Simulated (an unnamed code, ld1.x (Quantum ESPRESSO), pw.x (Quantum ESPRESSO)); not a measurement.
**pw.x on bcc Sc: one setting changed**

Potential: PAW, ld1.x (Quantum ESPRESSO) 7.5, PBEsol; core [Ne] 3s2, reference 3p6 3d1 4s2 4p0; waves: 4s (bound): rcut 2.70, rcutus 3.15 bohr; 4s channel at 0.9 Ry: rcut 2.70, rcutus 3.15 bohr; 3p (bound): rcut 1.60, rcutus 1.70 bohr; 4p (bound, empty): rcut 1.60, rcutus 1.70 bohr; 3d (bound): rcut 1.90, rcutus 2.55 bohr; 3d channel at 0.65 Ry: rcut 1.90, rcutus 2.55 bohr; local part: all-electron potential smoothed inside 2.15 bohr (lloc = -1); core correction: a·sin(br)/r model core inside 1.25 bohr; augmentation: BESSEL, radius 1.55 bohr.

The reference run (k-mesh 13³, cutoffs 55/440 Ry, Fermi–Dirac 0.01 Ry, mixing_beta 0.4, conv_thr 1e-9, no spin) gives -0.20 GPa at 23.985 Å³/atom, where all-electron LAPW gives 0.05 GPa. This run, with its own iteration cap, changes smearing to fermi, a wrong or extreme entry chosen on purpose.

```
&control
  calculation='scf', prefix='x', pseudo_dir='./', outdir='./tmp', tstress=.true., disk_io='none'
/
&system
  ibrav=0, nat=1, ntyp=1, ecutwfc=55, ecutrho=440, nbnd=12,
  occupations='smearing', smearing='fermi', degauss=0.01
/
&electrons
  conv_thr=1e-09, mixing_beta=0.4, electron_maxstep=70
/
ATOMIC_SPECIES
Sc 1.0 Sc.UPF
CELL_PARAMETERS angstrom
  -1.81674195 1.81674195 1.81674195
  1.81674195 -1.81674195 1.81674195
  1.81674195 1.81674195 -1.81674195
ATOMIC_POSITIONS crystal
Sc 0.0000 0.0000 0.0000
K_POINTS automatic
13 13 13 0 0 0
```

```bash
pw.x < Sc.scf.in > Sc.scf.out
```

How does the run end?

It stops with "set_occupations: smearing fermi unknown".

```
Error in routine  set_occupations (1):
      smearing fermi unknown
```

Cost: one of the runs behind this took 2.9 s of wall time on one thread of Arm Neoverse N1. The host was shared, so the time is rough.
